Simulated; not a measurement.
# armchair BAs nanoribbon (N = 8, H edges): bands under strain, part 2 of 3

Aim: is the armchair BAs nanoribbon (N = 8, H edges) a metal or a semiconductor?

DFT PBE, plane waves, PAW; relaxation of a wire's period (the session's first sound run).

So far. Step 2 (The relaxed wire): The cell's length comes to 5.874 Å with spin left out.

### Step 3. The perfect wire

This step: DFT PBE, plane waves, PAW; bands of a perfect wire.

At the relaxed period the bands are computed along the axis; those that cross an energy going forward count the channels that a perfect wire would open there.

The input, input.yaml:

```yaml
crystal:
  lattice:
    - [21.48, 0.0, 0.0]
    - [0.0, 7.0, 0.0]
    - [0.0, 0.0, 5.8738134729]
  atoms:
    - { symbol: B, position: [0.223903579, 0.5, 0.999471897] }
    - { symbol: B, position: [0.381670516, 0.5, 0.001992595] }
    - { symbol: B, position: [0.539174707, 0.5, 0.002882805] }
    - { symbol: B, position: [0.696404502, 0.5, 0.003372816] }
    - { symbol: As, position: [0.227871184, 0.5, 0.324220878] }
    - { symbol: As, position: [0.382075588, 0.5, 0.335236423] }
    - { symbol: As, position: [0.539400209, 0.5, 0.33576036] }
    - { symbol: As, position: [0.697138611, 0.5, 0.337085131] }
    - { symbol: H, position: [0.824853444, 0.5, 0.402105333] }
    - { symbol: H, position: [0.167645586, 0.5, 0.454300332] }
    - { symbol: B, position: [0.303595498, 0.5, 0.503372816] }
    - { symbol: B, position: [0.460825293, 0.5, 0.502882805] }
    - { symbol: B, position: [0.618329484, 0.5, 0.501992595] }
    - { symbol: B, position: [0.776096421, 0.5, 0.499471897] }
    - { symbol: As, position: [0.302861389, 0.5, 0.837085131] }
    - { symbol: As, position: [0.460599791, 0.5, 0.83576036] }
    - { symbol: As, position: [0.617924412, 0.5, 0.835236423] }
    - { symbol: As, position: [0.772128816, 0.5, 0.824220878] }
    - { symbol: H, position: [0.175146556, 0.5, 0.902105333] }
    - { symbol: H, position: [0.832354414, 0.5, 0.954300332] }
kpoints:
  mp_grid: { grid: [1, 1, 14] }
  band_path: { path: ["Γ", Z], npoints: 90 }
scf:
  occupations: { method: fermi_dirac, width: 0.05 }
hamiltonian:
  xc: pbe
output:
  dos: { e_range: [-5, 4] }
  write_potential: true
  write_density: true
  volumetric_format: npy
```

Command:

```bash
$ dft run input.yaml --threads 4 --pin off --max-ram 16384MiB --backend cpu --events-out ev --progress --plain --runs-dir out
```

Numbers of over 12 decimals in the logs are rounded to 6 here.

Log:

```text
[...]
Crystal: 20 atoms, lattice volume = 883.187 Å³
Basis set: ecut = 420 eV, 17231 PW (Γ)
Bands: 94, of which v1, the nominal top of the filled ones, is band 74 counted from 1 (73 counted from 0)
Symmetry: 4 space group operations
[...]
k-points: 8 of 14 (time reversal used)
[...]
SCF iter   1: F=—  HF=-40153.232998 eV  |F-HF|=—  |Δ(HF+E_count)|=         —  Δρ=1.67e-3  dr2=6.42e-2  ethr=1.77e-3  ⟨swp⟩=6.1  Hψ=2963  notcnv=0  defer=27
[...]
SCF iter   8: F=-40153.261554 eV  HF=-40153.261554 eV  |F-HF|=2.43e-8  |Δ(HF+E_count)|=   1.95e-6  Δρ=2.44e-6  dr2=6.85e-8  ethr=6.76e-11  ⟨swp⟩=12.9  Hψ=3403  notcnv=0
SCF 1 converged in 8 iterations: F = -40153.261554 eV  dr2 = 6.85e-8
[...]
NSCF: frozen V_eff on 91 k-points
WARN: The output density's exchange-correlation potential varies sharply where the density is thin. Do not read a vacuum level from v_tot or v_xc, or from such a field of the output density. On a cell that repeats whose density bears no net charge and no dipole along the vacuum's axis use v_es (v_loc + v_h of the components); under efield.dipole_correction with no amplitude use v_es + v_field, which holds any externa [...]
SCF converged after 8 iterations
Free energy (F): -40153.261554 eV
[...]
Internal energy: -40153.261522 eV  (E = F + TS)
E sigma→0 (E₀):  -40153.261538 eV
Entropy (-TS):   -0.000032 eV (-0.002 meV/atom)
Fermi energy:    -0.323628 eV
[...]
--- Band table (eV; the first three rows and the last of 8) ---
  k-point 0: bands = [... 70 lower, -1.5980, -1.4686, -1.1639, -0.7528, 0.1063, 0.4248, 0.6890, 0.9081, ... 16 higher]
  k-point 1: bands = [... 70 lower, -1.6985, -1.4786, -1.2762, -0.8683, 0.2180, 0.5525, 0.8158, 0.8983, ... 16 higher]
  k-point 2: bands = [... 70 lower, -1.9483, -1.5771, -1.4705, -1.1180, 0.4576, 0.8155, 0.9191, 1.1439, ... 16 higher]
  k-point 7: bands = [... 70 lower, -2.5109, -2.5109, -1.9007, -1.9007, 1.0421, 1.0421, 1.9553, 1.9553, ... 16 higher]
```

Wall time 3.6 min (4 threads of Arm Neoverse V1, shared host); peak memory 4.3 GiB.

In the SCF lines HF is the Harris–Foulkes energy and dr2 the Hartree energy of the density residual, in eV; the loop may stop once dr2 is under the threshold and the program's other checks hold. Hψ counts applications of the Hamiltonian.

Numbers from this step:

* band gap: 0.8591 eV

Electronic bands along the path, in eV, zero at the Fermi level; v1 is the highest filled band, c1 the lowest empty one:

| point | v4 | v3 | v2 | v1 | c1 | c2 | c3 | c4 |
| --- | --- | --- | --- | --- | --- | --- | --- | --- |
| Γ | -1.27 | -1.14 | -0.84 | -0.43 | 0.43 | 0.75 | 1.01 | 1.23 |
| halfway | -1.98 | -1.73 | -1.23 | -1.23 | 1.14 | 1.20 | 1.81 | 2.05 |
| Z | -2.19 | -2.19 | -1.58 | -1.58 | 1.37 | 1.37 | 2.28 | 2.28 |

The gap is 0.859 eV, with spin left out.

The path shows a direct gap of 0.86 eV (valence top at Γ, conduction bottom at Γ).

### Step 4. At a strained period, period over the relaxed period 0.96, k-mesh 1×1×11

This step: DFT PBE, plane waves, PAW; relaxation at a fixed period.

The period is set to 0.96 times the relaxed one and the atoms relax within it: strain changes bond lengths and angles, which shifts the bands against each other. Against the first PBE run of this kind, the mesh along the wire has 11 points against 14.

The cell differs from the one that the last finished run ended in (c 5.874 → 5.639 Å).

input.yaml: that of step 3 with these lines changed.

```diff
@@ -4,3 +4,3 @@
     - [0.0, 7.0, 0.0]
-    - [0.0, 0.0, 5.8738134729]
+    - [0.0, 0.0, 5.638860934]
   atoms:
@@ -27,3 +27,3 @@
 kpoints:
-  mp_grid: { grid: [1, 1, 14] }
+  mp_grid: { grid: [1, 1, 11] }
   band_path: { path: ["Γ", Z], npoints: 90 }
@@ -33,6 +33,6 @@
   xc: pbe
+relax:
+  max_steps: 40
+  f_tol: 0.02
 output:
-  dos: { e_range: [-5, 4] }
-  write_potential: true
-  write_density: true
-  volumetric_format: npy
+  stress: true
```

Log:

```text
Warning: output.stress: scf.convergence.dr2_threshold = 1e-7 eV (the SCF's general default) is looser than the 2e-9 eV advised for a printed stress (1e-10 eV for each atom of the cell: 20). What an SCF threshold leaves in a stress goes as its square root, and in the free energy as the threshold itself, and one threshold admits the most on a small cell: [figures from the program's tests cut] Every solve of this run an [...]
[...]
Crystal: 20 atoms, lattice volume = 847.859 Å³
Basis set: ecut = 420 eV, 16547 PW (Γ), exchange–correlation on 288×96×80 points (8 copies of the dense FFT grid, shifted against one another)
Bands: 94, of which v1, the nominal top of the filled ones, is band 74 counted from 1 (73 counted from 0)
Symmetry: 4 space group operations
[...]
k-points: 6 of 11 (time reversal used)
[...]
SCF iter   1: F=—  HF=-40152.636798 eV  |F-HF|=—  |Δ(HF+E_count)|=         —  Δρ=1.74e-3  dr2=9.76e-2  ethr=1.77e-3  ⟨swp⟩=6.0  Hψ=2211  notcnv=0  defer=20
[...]
SCF iter   7: F=-40152.660000 eV  HF=-40152.659997 eV  |F-HF|=2.13e-6  |Δ(HF+E_count)|=   1.16e-5  Δρ=9.19e-6  dr2=8.79e-7  ethr=6.76e-9  ⟨swp⟩=4.3  Hψ=1690  notcnv=0
SCF 1 converged in 7 iterations: F = -40152.660000 eV  dr2 = 8.79e-7
[...]
relax step   1: F+E_penalty+E_count = -40152.65999951 eV  Δ(F+E_penalty+E_count) = +0.000e0 eV  max|allowed force component| = 9.560e-1 eV/Å  Δτ_max = 0.0000 Å  (7 SCF iters, dr2 threshold 1.00e-5 eV, accepted)
[...]
SCF iter   6: F=-40152.831113 eV  HF=-40152.831116 eV  |F-HF|=2.94e-6  |Δ(HF+E_count)|=   1.02e-5  Δρ=3.10e-5  dr2=1.17e-5  ethr=3.86e-8  ⟨swp⟩=4.5  Hψ=1689  notcnv=0
SCF 2 converged in 6 iterations: F = -40152.831113 eV  dr2 = 1.17e-5
[...]
relax step   2: F+E_penalty+E_count = -40152.83111271 eV  Δ(F+E_penalty+E_count) = -1.711e-1 eV  max|allowed force component| = 3.817e-1 eV/Å  Δτ_max = 0.0873 Å  (6 SCF iters, dr2 threshold 5.71e-5 eV, accepted)
SCF iter   1: F=—  HF=-40152.868624 eV  |F-HF|=—  |Δ(HF+E_count)|=         —  Δρ=2.35e-3  dr2=4.02e-2  ethr=2.60e-4  ⟨swp⟩=3.5  Hψ=981  notcnv=0  defer=77
[...]
SCF iter   6: F=-40152.859795 eV  HF=-40152.859795 eV  |F-HF|=4.56e-7  |Δ(HF+E_count)|=   2.68e-6  Δρ=1.66e-5  dr2=3.42e-6  ethr=6.15e-9  ⟨swp⟩=5.0  Hψ=1742  notcnv=0
SCF 3 converged in 6 iterations: F = -40152.859795 eV  dr2 = 3.42e-6
relax step   3: F+E_penalty+E_count = -40152.85979456 eV  Δ(F+E_penalty+E_count) = -2.868e-2 eV  max|allowed force component| = 3.545e-2 eV/Å  Δτ_max = 0.0476 Å  (6 SCF iters, dr2 threshold 9.10e-6 eV, accepted)
SCF iter   1: F=—  HF=-40152.859993 eV  |F-HF|=—  |Δ(HF+E_count)|=         —  Δρ=1.53e-4  dr2=1.33e-4  ethr=1.20e-6  ⟨swp⟩=2.0  Hψ=948  notcnv=0  defer=77
[...]
SCF iter   5: F=-40152.859989 eV  HF=-40152.859989 eV  |F-HF|=2.42e-8  |Δ(HF+E_count)|=   8.80e-8  Δρ=2.87e-6  dr2=8.20e-8  ethr=6.76e-11  ⟨swp⟩=3.0  Hψ=1832  notcnv=0
SCF 4 converged in 5 iterations: F = -40152.859989 eV  dr2 = 8.20e-8
relax step   4: F+E_penalty+E_count = -40152.85998902 eV  Δ(F+E_penalty+E_count) = -1.945e-4 eV  max|allowed force component| = 8.250e-3 eV/Å  Δτ_max = 0.0027 Å  (5 SCF iters, accepted)
[...]
the band table was solved once a step of the walk had ended and its energy, with any forces and stress, was formed, with the checks that follow a solve (3131 applications of the Hamiltonian). They found nothing against the state; the energy, forces and stress were not computed again (output.eigenvalues in the input reference)
[...]
SCF converged after 5 iterations
Free energy (F): -40152.859989 eV
[...]
Internal energy: -40152.859963 eV  (E = F + TS)
E sigma→0 (E₀):  -40152.859976 eV
Entropy (-TS):   -0.000026 eV (-0.001 meV/atom)
Fermi energy:    -0.114523 eV
[...]
--- Forces (eV/Å), atoms counted from 1 ---
  atom   1  B     -0.00825006    -0.00000000    -0.00811084
  atom   2  B     -0.00196768     0.00000000     0.00029128
  atom   3  B     -0.00139103    -0.00000000     0.00174128
  atom   4  B     -0.00010519     0.00000000     0.00034323
  atom   5  As    -0.00120837     0.00000000     0.00039169
  atom   6  As    -0.00001402     0.00000000     0.00055334
  atom   7  As    -0.00048949    -0.00000000     0.00015261
  atom   8  As     0.00013093    -0.00000000     0.00240781
  atom   9  H     -0.00756820     0.00000000     0.00384517
  atom  10  H      0.00429970    -0.00000000    -0.00158595
  atom  11  B      0.00010519     0.00000000     0.00034323
  atom  12  B      0.00139103    -0.00000000     0.00174128
  atom  13  B      0.00196768     0.00000000     0.00029128
  atom  14  B      0.00825006     0.00000000    -0.00811084
  atom  15  As    -0.00013093     0.00000000     0.00240781
  atom  16  As     0.00048949     0.00000000     0.00015261
  atom  17  As     0.00001402     0.00000000     0.00055334
  atom  18  As     0.00120837    -0.00000000     0.00039169
  atom  19  H      0.00756820    -0.00000000     0.00384517
  atom  20  H     -0.00429970    -0.00000000    -0.00158595
  max |Σ_I F_I| component: 5.92e-5 eV/Å
--- Stress (GPa, compression-positive) ---
       -0.008589      -0.000000      -0.000000
       -0.000000       0.398378       0.000000
       -0.000000       0.000000       3.722512
  P = ⅓ Tr σ = 1.3708 GPa (13.708 kbar)
--- Band table (eV; the first three rows and the last of 6) ---
  k-point 0: bands = [... 70 lower, -1.4127, -1.2450, -0.8319, -0.5606, 0.3327, 0.6329, 0.9751, 1.1903, ... 16 higher]
  k-point 1: bands = [... 70 lower, -1.4296, -1.4203, -1.0405, -0.7341, 0.4886, 0.8539, 1.1587, 1.2002, ... 16 higher]
  k-point 2: bands = [... 70 lower, -1.8414, -1.4996, -1.4163, -1.0862, 0.7956, 1.0577, 1.3482, 1.7293, ... 16 higher]
  k-point 5: bands = [... 70 lower, -2.5426, -2.2407, -1.8923, -1.7351, 1.0866, 1.2635, 1.9074, 2.2845, ... 16 higher]
--- Relaxed structure (4 steps of the walk, 4 accepted, 0 SCFs on fresh bases) ---
  F+E_penalty+E_count = -40152.85998902 eV   max|allowed force component| = 8.250e-3 eV/Å
  atoms:
    - { symbol: B, position: [0.219531, 0.500000, 0.993918] }
    - { symbol: B, position: [0.380181, 0.500000, -0.000780059] }
    - { symbol: B, position: [0.539674, 0.500000, 0.000162473] }
    - { symbol: B, position: [0.698919, 0.500000, -1.7521471084722552e-5] }
    - { symbol: As, position: [0.223445, 0.500000, 0.328273] }
    - { symbol: As, position: [0.380588, 0.500000, 0.338097] }
    - { symbol: As, position: [0.539959, 0.500000, 0.338271] }
    - { symbol: As, position: [0.699620, 0.500000, 0.340243] }
    - { symbol: H, position: [0.827761, 0.500000, 0.383357] }
    - { symbol: H, position: [0.165174, 0.500000, 0.474906] }
    - { symbol: B, position: [0.301081, 0.500000, 0.499982] }
    - { symbol: B, position: [0.460326, 0.500000, 0.500162] }
    - { symbol: B, position: [0.619819, 0.500000, 0.499220] }
    - { symbol: B, position: [0.780469, 0.500000, 0.493918] }
    - { symbol: As, position: [0.300380, 0.500000, 0.840243] }
    - { symbol: As, position: [0.460041, 0.500000, 0.838271] }
    - { symbol: As, position: [0.619412, 0.500000, 0.838097] }
    - { symbol: As, position: [0.776555, 0.500000, 0.828273] }
    - { symbol: H, position: [0.172239, 0.500000, 0.883357] }
    - { symbol: H, position: [0.834826, 0.500000, 0.974906] }
```

Wall time 3.7 min (4 threads); peak memory 4.3 GiB.

Relaxation path:

| step | energy less that of the first step (eV) | largest force component (eV/Å) |
| --- | --- | --- |
| 1 | 0.0000 | 0.9560 |
| 2 | -0.1711 | 0.3817 |
| 3 | -0.1998 | 0.0355 |
| 4 | -0.2000 | 0.0083 |

Forces are held to the 4 operations that the run works with; a distortion that breaks them can't arise in this run.

The atoms that moved most (Å):

| atom | dx | dy | dz | length |
| --- | --- | --- | --- | --- |
| H20 | 0.053 | 0.000 | 0.116 | 0.128 |
| H10 | -0.053 | 0.000 | 0.116 | 0.128 |
| H9 | 0.062 | 0.000 | -0.106 | 0.123 |
| H19 | -0.062 | 0.000 | -0.106 | 0.123 |
| B1 | -0.094 | 0.000 | -0.031 | 0.099 |
| B14 | 0.094 | 0.000 | -0.031 | 0.099 |
| As18 | 0.095 | 0.000 | 0.023 | 0.098 |
| As5 | -0.095 | 0.000 | 0.023 | 0.098 |

The relaxed structure:

```xyz
20
Lattice="21.4800 0.0000 0.0000 0.0000 7.0000 0.0000 0.0000 0.0000 5.6389" Properties=species:S:1:pos:R:3
B     4.7155    3.5000    5.6046
B     8.1663    3.5000   -0.0044
B    11.5922    3.5000    0.0009
B    15.0128    3.5000   -0.0001
As    4.7996    3.5000    1.8511
As    8.1750    3.5000    1.9065
As   11.5983    3.5000    1.9075
As   15.0278    3.5000    1.9186
H    17.7803    3.5000    2.1617
H     3.5479    3.5000    2.6779
B     6.4672    3.5000    2.8193
B     9.8878    3.5000    2.8203
B    13.3137    3.5000    2.8150
B    16.7645    3.5000    2.7851
As    6.4522    3.5000    4.7380
As    9.8817    3.5000    4.7269
As   13.3050    3.5000    4.7259
As   16.6804    3.5000    4.6705
H     3.6997    3.5000    4.9811
H    17.9321    3.5000    5.4974
```

This step gave:

- band gap: 0.8932 eV

Electronic bands along the path, in eV, zero at the Fermi level; v1 is the highest filled band, c1 the lowest empty one:

```
  point     v4     v3     v2     v1    c1    c2    c3    c4
      Γ  -1.30  -1.13  -0.72  -0.45  0.45  0.75  1.09  1.30
halfway  -2.07  -1.72  -1.36  -1.26  1.12  1.16  1.86  2.03
      Z  -2.28  -2.28  -1.70  -1.70  1.28  1.28  2.21  2.21
```

The gap is 0.893 eV, against 0.859 eV under PBE at the relaxed period.

### Step 5. At a strained period, period over the relaxed period 0.98, k-mesh 1×1×11

The period is set to 0.98 times the relaxed one and the atoms relax within it: strain changes bond lengths and angles, which shifts the bands against each other. Against the first PBE run of this kind, the mesh along the wire has 11 points against 14.

The cell differs from the one that the last finished run ended in (c 5.639 → 5.756 Å).

input.yaml: that of step 4 with these lines changed.

```diff
@@ -4,3 +4,3 @@
     - [0.0, 7.0, 0.0]
-    - [0.0, 0.0, 5.638860934]
+    - [0.0, 0.0, 5.7563372034]
   atoms:
```

Log:

```text
[...]
Crystal: 20 atoms, lattice volume = 865.523 Å³
Basis set: ecut = 420 eV, 16915 PW (Γ), exchange–correlation on 288×96×80 points (8 copies of the dense FFT grid, shifted against one another)
Bands: 94, of which v1, the nominal top of the filled ones, is band 74 counted from 1 (73 counted from 0)
Symmetry: 4 space group operations
[...]
- { symbol: B, position: [0.619014, 0.500000, 0.500832] }
    - { symbol: B, position: [0.778197, 0.500000, 0.496586] }
    - { symbol: As, position: [0.301725, 0.500000, 0.838541] }
    - { symbol: As, position: [0.460340, 0.500000, 0.836993] }
    - { symbol: As, position: [0.618611, 0.500000, 0.836589] }
    - { symbol: As, position: [0.774229, 0.500000, 0.826079] }
    - { symbol: H, position: [0.173761, 0.500000, 0.892546] }
    - { symbol: H, position: [0.833474, 0.500000, 0.964573] }
[key lines of the parts left out:]
SCF converged after 3 iterations
Free energy (F): -40153.163179 eV
Fermi energy:    -0.222030 eV
P = ⅓ Tr σ = 0.7311 GPa (7.311 kbar)
```

Elapsed: 3.7 min, on 4 threads; peak memory 4.3 GiB; 15 min of CPU time.

Step by step:

| step | energy less that of the first step (eV) | largest force component (eV/Å) |
| --- | --- | --- |
| 1 | 0.0000 | 0.4117 |
| 2 | -0.0387 | 0.1617 |
| 3 | -0.0445 | 0.0185 |
| 4 | -0.0445 | 0.0185 |

Forces are held to the 4 operations that the run works with; a distortion that breaks them can't arise in this run.

The atoms that moved most (Å):

```
atom      dx     dy      dz  length
 H10  -0.024  0.000   0.059   0.064
 H20   0.024  0.000   0.059   0.064
  H9   0.030  0.000  -0.055   0.063
 H19  -0.030  0.000  -0.055   0.063
  B1  -0.045  0.000  -0.017   0.048
 B14   0.045  0.000  -0.017   0.048
 As5  -0.045  0.000   0.011   0.046
As18   0.045  0.000   0.011   0.046
```

The relaxed structure:

```xyz
20
Lattice="21.4800 0.0000 0.0000 0.0000 7.0000 0.0000 0.0000 0.0000 5.7563" Properties=species:S:1:pos:R:3
B     4.7643    3.5000    5.7367
B     8.1836    3.5000    0.0048
B    11.5865    3.5000    0.0102
B    14.9837    3.5000    0.0110
As    4.8496    3.5000    1.8770
As    8.1922    3.5000    1.9375
As   11.5919    3.5000    1.9398
As   14.9989    3.5000    1.9488
H    17.7476    3.5000    2.2596
H     3.5770    3.5000    2.6742
B     6.4963    3.5000    2.8892
B     9.8935    3.5000    2.8884
B    13.2964    3.5000    2.8830
B    16.7157    3.5000    2.8585
As    6.4811    3.5000    4.8269
As    9.8881    3.5000    4.8180
As   13.2878    3.5000    4.8157
As   16.6304    3.5000    4.7552
H     3.7324    3.5000    5.1378
H    17.9030    3.5000    5.5524
```

The electronic bands at the labelled points (eV, zero at the Fermi level; v1 is the highest filled band, c1 the lowest empty one):

| point | v4 | v3 | v2 | v1 | c1 | c2 | c3 | c4 |
| --- | --- | --- | --- | --- | --- | --- | --- | --- |
| Γ | -1.22 | -1.21 | -0.78 | -0.43 | 0.43 | 0.75 | 1.05 | 1.27 |
| halfway | -2.05 | -1.73 | -1.30 | -1.25 | 1.14 | 1.18 | 1.84 | 2.04 |
| Z | -2.24 | -2.24 | -1.64 | -1.64 | 1.33 | 1.33 | 2.25 | 2.25 |

The gap is 0.869 eV, against 0.859 eV under PBE at the relaxed period.

(Continued in part 3 of 3.)

[Logs are printed without paths, hosts, clocks, repeated set-up lines and the standing remarks that a program may print on its own settings, such as how far it seeks lower states.]

[Hosts, paths, dates, database ids (printed as entryN), source tags and the programs' standing remarks are cut or masked in the printed files.]
